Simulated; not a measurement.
ZrS₂ (1T monolayer) at its r2SCAN geometry, run in a PAW code at 4 levels of theory. The calculation is spin-unpolarised, and the structure need not be a phase that has been made.

The LDA input:
```yaml
crystal:
  lattice:
    - [3.6927273834, 0.0, 0.0]
    - [-1.8463636917, 3.1979957233, 0.0]
    - [0.0, 0.0, 30.4369424968]
  atoms:
    - { symbol: Zr, position: [0.0, 0.0, 0.295693301] }
    - { symbol: S, position: [0.3333333333, 0.6666666667, 0.342843525] }
    - { symbol: S, position: [0.6666666667, 0.3333333333, 0.248543077] }
  periodic: [true, true, false]
kpoints:
  mp_grid: { grid: [12, 12, 1] }
  band_path:
    path:
      - [0.0, 0.0, 0.0]
      - [0.5, 0.0, 0.0]
      - [0.3333333333, 0.3333333333, 0.0]
      - [0.0, 0.5, 0.0]
    npoints: 1
hamiltonian:
  xc: lda
scf:
  occupations: { method: fixed }
  n_extra_bands: 4
output:
  forces: true
  stress: true
  eigenvalues: true
  write_density: true
  write_potential: true
  elf: true
  volumetric_format: npy
```

Main results, then, where recorded, the levels near the gap in eV from the Fermi energy (columns number the bands from 0), one row a point of the path (Γ, M, K, M):
```
Crystal: 3 atoms, lattice volume = 359.440 Å³
Symmetry: 12 space group operations
Space group: P-3m1 (ITA 164)
```
```
Basis set: ecut = 420 eV, 7061 PW (Γ)
k-points: 19 of 144
SCF converged after 8 iterations
Free energy (F): -5821.075878 eV
Fermi energy:    -6.643801 eV
--- Forces (eV/Å), atoms counted from 1 ---
  atom   1  Zr      0.00000      0.00000      0.00000
  atom   2  S       0.00000      0.00000    -0.39813
  atom   3  S       0.00000      0.00000      0.39813
--- 2D stress c σ (N/m, compression-positive) ---
       -3.065577       0.000000       0.000000
        0.000000      -3.065577       0.000000
        0.000000       0.000000       0.000000
  P = ½ c Tr σ = -3.0656 N/m
```
```tsv
band_7	band_8	band_9	band_10	band_11	band_12	band_13	band_14
-2.653	-2.653	-0.788	0.000	0.000	1.583	1.583	2.575
-2.698	-2.390	-2.169	-1.097	-0.942	1.135	3.250	3.509
-3.211	-3.099	-1.739	-1.739	-1.515	2.241	3.101	3.101
-2.698	-2.390	-2.169	-1.097	-0.942	1.135	3.250	3.509
```

With LDA the valence top lies at Γ and the conduction bottom at M, 1.13 eV higher; the smallest vertical gap, at Γ, is 1.58 eV.

r2SCAN. Against the first input these blocks differ (the band path and keys that only write files left aside):
```yaml
hamiltonian:
  xc: r2scan
```

```
Basis set: ecut = 500 eV, 9159 PW (Γ)
k-points: 19 of 144
SCF converged after 8 iterations
Free energy (F): -6011.994165 eV
Fermi energy:    -6.816372 eV
--- Forces (eV/Å), atoms counted from 1 ---
  atom   1  Zr      0.00000      0.00000      0.00000
  atom   2  S       0.00000      0.00000    -0.00047
  atom   3  S       0.00000      0.00000      0.00047
--- 2D stress c σ (N/m, compression-positive) ---
       -0.006800       0.000000       0.000000
        0.000000      -0.006800       0.000000
        0.000000       0.000000       0.000000
  P = ½ c Tr σ = -0.0068 N/m
```
```tsv
band_7	band_8	band_9	band_10	band_11	band_12	band_13	band_14
-2.730	-2.730	-0.747	0.000	0.000	2.034	2.034	3.106
-2.716	-2.457	-2.155	-1.099	-0.971	1.586	3.745	4.037
-3.214	-3.071	-1.762	-1.762	-1.512	2.746	3.585	3.585
-2.716	-2.457	-2.155	-1.099	-0.971	1.586	3.745	4.037
```

With r2SCAN the valence top lies at Γ and the conduction bottom at M, 1.59 eV higher; the smallest vertical gap, at Γ, is 2.03 eV. The mean stress is close to zero (-0.01 N/m).

Problem. Another run on the same cell gave
```
Basis set: ecut = 500 eV, 9159 PW (Γ)
k-points: 7 of 36
hybrid outer 1: dexx = +8.644e-4 eV, tail = 9.61e-7 eV
hybrid outer 2: dexx = +7.268e-9 eV, tail = 1.28e-10 eV, Δε = 7.90e-4 eV, ΔF = 3.39e-4 eV/Å
hybrid SCF converged: 2 outer / 10 inner (+4 warm-up)
Free energy (F): -6011.589494 eV
Fermi energy:    -7.160637 eV
--- Forces (eV/Å), atoms counted from 1 ---
  atom   1  Zr      0.00000      0.00000      0.00000
  atom   2  S       0.00000      0.00000    -0.06613
  atom   3  S       0.00000      0.00000      0.06613
--- 2D stress c σ (N/m, compression-positive) ---
       -0.178380       0.000000       0.000000
        0.000000      -0.178380       0.000000
        0.000000       0.000000       0.000000
  P = ½ c Tr σ = -0.1784 N/m
```
```tsv
band_7	band_8	band_9	band_10	band_11	band_12	band_13	band_14
-2.869	-2.869	-0.791	0.000	0.000	2.615	2.615	3.733
-2.879	-2.587	-2.265	-1.168	-1.035	2.136	4.409	4.711
-3.380	-3.242	-1.860	-1.860	-1.617	3.362	4.236	4.236
-2.879	-2.587	-2.265	-1.168	-1.035	2.136	4.409	4.711
```
Which level of theory and mesh gave it?

Solution. It is r2SCANh, judged by the exchange loop and the size of the gap (a near hybrid could fit too), on 6×6×1; the blocks that differ from the first input, but for the band path:
```yaml
kpoints:
  mp_grid: { grid: [6, 6, 1] }
hamiltonian:
  xc: r2scanh
```
With r2SCANh the valence top lies at Γ and the conduction bottom at M, 2.14 eV higher; the smallest vertical gap, at Γ, is 2.62 eV. The mean stress, -0.2 N/m, is small, and the program warns that its thresholds are loose for a hybrid's stress.

PBE0. Against the first input these blocks differ (the band path and keys that only write files left aside):
```yaml
kpoints:
  mp_grid: { grid: [6, 6, 1] }
hamiltonian:
  xc: pbe0
```

```
Basis set: ecut = 420 eV, 7061 PW (Γ)
k-points: 7 of 36
Exchange kernel: α = 0.2500, full range, Wigner–Seitz truncation, v(0) = 18667.8597 eV·Å³, q-mesh 6×6×1
hybrid outer 1: dexx = +2.076e-2 eV, tail = 2.01e-5 eV
hybrid outer 2: dexx = +1.348e-6 eV, tail = 6.15e-9 eV, Δε = 6.71e-4 eV, ΔF = 7.91e-3 eV/Å
hybrid SCF converged: 2 outer / 12 inner (+4 warm-up)
Free energy (F): -5996.401884 eV
Fermi energy:    -7.477263 eV
--- Forces (eV/Å), atoms counted from 1 ---
  atom   1  Zr      0.00000      0.00000      0.00000
  atom   2  S       0.00000      0.00000    -0.11219
  atom   3  S       0.00000      0.00000      0.11219
--- 2D stress c σ (N/m, compression-positive) ---
       -0.612584       0.000000       0.000000
        0.000000      -0.612584       0.000000
        0.000000       0.000000       0.000000
  P = ½ c Tr σ = -0.6126 N/m
```
```tsv
band_7	band_8	band_9	band_10	band_11	band_12	band_13	band_14
-2.999	-2.999	-0.842	0.000	0.000	3.289	3.289	4.419
-3.083	-2.710	-2.399	-1.253	-1.107	2.758	5.167	5.460
-3.584	-3.467	-1.973	-1.973	-1.753	4.057	4.968	4.968
-3.083	-2.710	-2.399	-1.253	-1.107	2.758	5.167	5.460
```

PBE0 gives an indirect gap of 2.76 eV, from Γ to M; the least direct gap is 3.29 eV at Γ. The mean in-plane stress at these positions is -0.6 N/m, compression counted positive. The stress of a hybrid is loosely converged here.

The hybrids run on coarser meshes, which limits their stresses and small splittings of levels.

Totals of different functionals can't be compared.

The meshes of the hybrids are coarse, so their gaps aren't converged to the digits shown.

For some runs the program warns that the potential is rough where the density is thin, which bears on empty states near the vacuum.

Wall time of the runs with 3 atoms in the input: LDA single point, 4.2 s on 2 threads; PBE band structure, 4.4 s on 2 threads; PBE relaxation, 6.7 s on one NVIDIA H100 GPU, with 2 threads; r2SCAN relaxation, 8 s on one NVIDIA H100 GPU, with 2 threads; r2SCAN single point, 8.4 s on 2 threads; PBE0 single point, 25 s on one NVIDIA H100 GPU, with 2 threads; r2SCANh single point, 53 s on one NVIDIA H100 GPU, with 2 threads. They ran on 2 threads of AMD EPYC 7R13 (Zen 3), plus one NVIDIA H100 GPU for 4 of the runs. Each time covers all that its run computed. The hosts were shared with other jobs. The program was a development build.
